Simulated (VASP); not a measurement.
# KF in VASP: further runs, part 2 of 2

VASP 6.6.1.

## Step 4: Single point, PBE

INCAR

```
SYSTEM = KF
PREC     = Accurate       ! precision mode
ENCUT    = 520            ! plane-wave cutoff, eV
EDIFF    = 1E-7           ! SCF threshold, eV
ISMEAR   = 0              ! smearing method
SIGMA    = 0.1            ! smearing width, eV
LREAL    = .FALSE.        ! projectors in reciprocal space
LASPH    = .TRUE.         ! aspherical terms in the spheres
NELM     = 100            ! most SCF steps
ALGO     = Fast           ! electronic algorithm
ISIF     = 2              ! what is computed and relaxed
LWAVE    = .FALSE.        ! write WAVECAR
LCHARG   = .FALSE.        ! write CHGCAR
GGA      = PE             ! functional
NBANDS   = 51             ! bands
```

KPOINTS

```
regular mesh
0
G
  5 5 1
  0 0 0
```

POSCAR

```
KF
1.0
    3.7567760000      0.0000000000      0.0000000000
   -1.9776600000      3.1918150000      0.0000000000
    0.0000000000      0.0000000000     27.3265540000
K F
5 5
Direct
    0.2835195849      0.7827455539      0.0831281910
    0.5855284469      0.4754473552      0.1980344100
    0.9598740364      0.2208937548      0.3217229659
    0.3098502436      0.9551894455      0.4299116896
    0.6926828358      0.6361549777      0.5512871473
    0.5429024709      0.4757662960      0.0244591396
    0.8905095441      0.0967809851      0.1503542305
    0.3236072756      0.8043733738      0.2647967980
    0.7254304404      0.6264062923      0.3866731605
    0.9734992594      0.1779075542      0.4966751754
```

Potentials or basis: VASP PAW PBE potentials, release 64 (K_sv, F).

Command:

```
cat potpaw_PBE.64/K_sv/POTCAR potpaw_PBE.64/F/POTCAR > POTCAR
mpirun -np 1 vasp_std > vasp.out
```

OUTCAR:

```text
SYSTEM = KF
   PREC = Accurate
   ENCUT = 520
   EDIFF = 1E-7
   ISMEAR = 0
   LREAL = .FALSE.
   LASPH = .TRUE.
   NELM = 100
   ISIF = 2
   GGA = PE

 ion  position               nearest neighbor table
   1  0.284  0.783  0.083-   6 2.46   7 2.67   6 2.76   2 3.72
   2  0.586  0.475  0.198-   7 2.37   7 2.57   7 2.60   8 2.66   8 2.83   1 3.72
   3  0.960  0.221  0.322-   8 2.44   8 2.58   9 2.61   9 2.77   4 3.58   4 3.62   4 3.78
   4  0.310  0.955  0.430-   9 2.21   9 2.46  10 2.60   9 2.72  10 2.84   3 3.58   3 3.62   3 3.78

   5  0.693  0.636  0.551-  10 2.28  10 2.76
   6  0.543  0.476  0.024-   1 2.46   1 2.76
   7  0.891  0.097  0.150-   2 2.37   2 2.57   2 2.60   1 2.67
   8  0.324  0.804  0.265-   3 2.44   3 2.58   2 2.66   2 2.83
   9  0.725  0.626  0.387-   4 2.21   4 2.46   3 2.61   4 2.72   3 2.77
  10  0.973  0.178  0.497-   5 2.28   4 2.60   5 2.76   4 2.84

  Warning from LATTYP: Monoclinic adjustment (A1->A3, A2->A1, A3->A2)!
  Warning from LATTYP: Got some problem with cell dimensions!
  Tried to take original basis but could not verify dimensions!
  LATTYP: Found a simple monoclinic cell.
 ALAT       =     3.6541670372
 B/A-ratio  =     7.4781896180
 C/A-ratio  =     1.0275501315
 COS(beta)  =    -0.4860642719

  Lattice vectors:

 A1 = (   1.7791160000,   3.1918150000,   0.0000000000)
 A2 = (   0.0000000000,   0.0000000000,  27.3265540000)
 A3 = (   1.9776600000,  -3.1918150000,   0.0000000000)

Analysis of symmetry for initial positions (statically):
=====================================================================
 Subroutine PRICEL returns:
 Original cell was already a primitive cell.

 Routine SETGRP: Setting up the symmetry group for a
 simple monoclinic supercell.

 Subroutine GETGRP returns: Found  1 space group operations
 (whereof  1 operations were pure point group operations)
 out of a pool of  4 trial point group operations.

The static configuration has the point symmetry C_1 .

Analysis of symmetry for dynamics (positions and initial velocities):
=====================================================================
 Subroutine PRICEL returns:
 Original cell was already a primitive cell.

 Routine SETGRP: Setting up the symmetry group for a
 simple monoclinic supercell.

 Subroutine GETGRP returns: Found  1 space group operations
 (whereof  1 operations were pure point group operations)
 out of a pool of  4 trial point group operations.

The dynamic configuration has the point symmetry C_1 .

 Subroutine INISYM returns: Found  1 space group operations
 (whereof  1 operations are pure point group operations),
 and found     1 'primitive' translations

----------------------------------------------------------------------------------------

                                     Primitive cell

  volume of cell :     327.6709

  direct lattice vectors                    reciprocal lattice vectors
     3.756776000  0.000000000  0.000000000     0.266185687  0.164929604  0.000000000
    -1.977660000  3.191815000  0.000000000     0.000000000  0.313301366  0.000000000
     0.000000000  0.000000000 27.326554000     0.000000000  0.000000000  0.036594442

  length of vectors
     3.756776000  3.754839819 27.326554000     0.313139896  0.313301366  0.036594442
[... 67 lines left out ...]
   k-points           NKPTS =     13   k-points in BZ     NKDIM =     13   number of bands    NBANDS=     51
   number of dos      NEDOS =    301   number of ions     NIONS =     10
   total plane-waves  NPLWV = 164640
   dimension x,y,z NGX =    28 NGY =   28 NGZ =  210
   dimension x,y,z NGXF=    56 NGYF=   56 NGZF=  420
   ions per type =               5   5
   NGX,Y,Z   is equivalent  to a cutoff of  12.39, 12.40, 12.78 a.u.
   NGXF,Y,Z  is equivalent  to a cutoff of  24.78, 24.79, 25.55 a.u.
 SYSTEM =  KF
   PREC   = accura    normal or accurate (medium, high low for compatibility)
   ISTART =      0    job   : 0-new  1-cont  2-samecut
   ICHARG =      2    charge: 1-file 2-atom 10-const
   ISPIN  =      1    spin polarized calculation?
   LNONCOLLINEAR =      F non collinear calculations
   LSORBIT =      F    spin-orbit coupling
   LASPH  =      T    aspherical Exc in radial PAW
   ENCUT  =  520.0 eV  38.22 Ry    6.18 a.u.   6.99  6.98 50.81*2*pi/ulx,y,z
   NELM   =    100;   NELMIN=  2; NELMDL= -5     # of ELM steps
   EDIFF  = 0.1E-06   stopping-criterion for ELM
   LREAL  =      F    real-space projection
   EDIFFG = 0.1E-05   stopping-criterion for IOM
   NSW    =      0    number of steps for IOM
   IBRION =     -1    ionic relax: 0-MD 1-quasi-New 2-CG
   NFREE  =      0    steps in history (QN), initial steepest desc. (CG)
   ISIF   =      2    stress and relaxation
   ISYM   =      2    0-nonsym 1-usesym 2-fastsym
   POTIM  = 0.5000    time-step for ionic-motion
   TEBEG  =    0.0;   TEEND  =   0.0 temperature during run
   PSTRESS=    0.0 pullay stress
   NELECT =      80.0000    total number of electrons
   NUPDOWN=      -1.0000    fix difference up-down
   EMIN   =  10.00;   EMAX   =-10.00  energy-range for DOS
   EFERMI =   0.00;   METHOD = LEGACY
   ISMEAR =     0;   SIGMA  =   0.10  broadening in eV -4-tet -1-fermi 0-gaus
   EFERMI_NEDOS =   21; number of points for ismear=-14 and -15
   IALGO  =     68    algorithm
   IMIX   =      4    mixing-type and parameters
     AMIX     =   0.40;   BMIX     =  1.00
     AMIX_MAG =   1.60;   BMIX_MAG =  1.00
  volume/ion in A,a.u.               =      32.77       221.12
  Fermi-wavevector in a.u.,A,eV,Ry     =   1.023196  1.933560 14.244350  1.046930
  Thomas-Fermi vector in A             =   2.156916
   LORBIT       =      0    0 simple, 1 ext, 2 COOP (PROOUT), +10 PAW based schemes
   GGA     = PE    functional components
   LHFCALC =     F    Hartree Fock is set to
   AEXX    =    0.0000 exact exchange contribution
   IVDW    =     0    specifies the selected vdW correction
   LEPSILON=     F    determine dielectric tensor
   LRPA    =     F    only Hartree local field effects (RPA)
 non-spin polarized calculation
 RMM-DIIS sequential band-by-band and
 Gauss-broadening in eV      SIGMA  =   0.10
  energy-cutoff  :      520.00
  volume of cell :      327.67
 maximum number of plane-waves:      8872
   NGX = 13   NGY = 13   NGZ =101

 number of electron      79.9999991 magnetization

 Free energy of the ion-electron system (eV)
  ---------------------------------------------------
  ext. energy  EPLUGINS =         0.00000000
  ---------------------------------------------------
  free energy    TOTEN  =       -37.59646428 eV

  energy without entropy =      -37.54870208  energy(sigma->0) =      -37.57258318

 E-fermi :  -2.2749     XC(G=0):  -5.5034

 val. band max:       -2.2841180811   @ k =   0.0000   0.2000   0.0000
 cond. band min:      -2.2592028119   @ k =   0.2000   0.0000   0.0000
 fundamental gap:      0.0249152692
 Fermi energy:        -2.2749112698

 k-point     1 :       0.0000    0.0000    0.0000
  band No.  band energies     occupation
      1     -34.2023      2.00000
      2     -32.5378      2.00000
      3     -32.1246      2.00000
      4     -30.2825      2.00000
      5     -29.4481      2.00000
      6     -25.9301      2.00000
[... 691 lines left out ...]
     50       5.4097      0.00000
     51       6.4113      0.00000

------------------------ aborting loop because EDIFF is reached ----------------------------------------

  FORCE on cell =-STRESS in cart. coord.  units (eV):
  Direction    XX          YY          ZZ          XY          YZ          ZX
  --------------------------------------------------------------------------------------
  -------------------------------------------------------------------------------------
  Total        4.2388587      6.5295527      1.4252292      1.2841769     -1.4535217      0.6751108
  in kB       20.7262933     31.9268544      6.9687908      6.2791023     -7.1071296      3.3010169
  external PRESSURE =      19.8739795 kB  Pullay stress =       0.0000000 kB

 VOLUME and BASIS-vectors are now :
 -----------------------------------------------------------------------------
  energy-cutoff  :      520.00
  volume of cell :      327.67
      direct lattice vectors                 reciprocal lattice vectors
     3.756776000  0.000000000  0.000000000     0.266185687  0.164929604  0.000000000
    -1.977660000  3.191815000  0.000000000     0.000000000  0.313301366  0.000000000
     0.000000000  0.000000000 27.326554000     0.000000000  0.000000000  0.036594442

 POSITION                                       TOTAL-FORCE (eV/Angst)
 -----------------------------------------------------------------------------------
     -0.48289      2.49838      2.27161        -0.377177      0.108968     -0.842274
      1.25943      1.51754      5.41160         0.133930     -0.437863      0.328501
      3.16918      0.70505      8.79158         0.104735     -0.146591     -0.540922
     -0.72500      3.04879     11.74801         1.206406      0.323365      1.076952
      1.34416      2.03049     15.06478         0.011934     -0.774695      0.240063
      1.09866      1.51856      0.66838         0.294738     -0.153052      0.722759
      3.15405      0.30891      4.10866         0.063418      0.470186     -0.308879
     -0.37506      2.56741      7.23598        -0.202479      0.331440      0.334202
      1.48646      1.99937     10.56645        -1.101441     -0.606995     -0.952891
      3.30538      0.56785     13.57242        -0.134063      0.885238     -0.057511
 -----------------------------------------------------------------------------------
    total drift:                                0.000187      0.000354     -0.000700

  FREE ENERGIE OF THE ION-ELECTRON SYSTEM (eV)
  ---------------------------------------------------
  free  energy   TOTEN  =       -37.5964642760 eV

  energy  without entropy=      -37.5487020839  energy(sigma->0) =      -37.57258318
```

Wall time 16 min (1 thread of AMD EPYC 7R13 (Zen 3), shared host); peak memory 0.46 GiB.

Results:

| Item | Value |
| --- | --- |
| Free energy | -37.5965 eV |
| Largest force | 1.649 eV/Å |
| Band gap on the k mesh | none (metal or under the smearing width) |

Forces on the atoms (eV/Å):
```
K   -0.377  0.109 -0.842
K    0.134 -0.438  0.329
K    0.105 -0.147 -0.541
K    1.206  0.323  1.077
K    0.012 -0.775  0.240
F    0.295 -0.153  0.723
F    0.063  0.470 -0.309
F   -0.202  0.331  0.334
F   -1.101 -0.607 -0.953
F   -0.134  0.885 -0.058
```

Levels at points of the mesh, in eV from the Fermi level:
```tsv
k point	band 38	band 39	band 40	band 41	band 42	band 43
(0.00, 0.00, 0.00)	-0.62	-0.27	-0.04	-0.01	2.10	2.81
```

Caveat: the k mesh is coarse (spacing up to 0.39 Å⁻¹), so the values aren't converged.
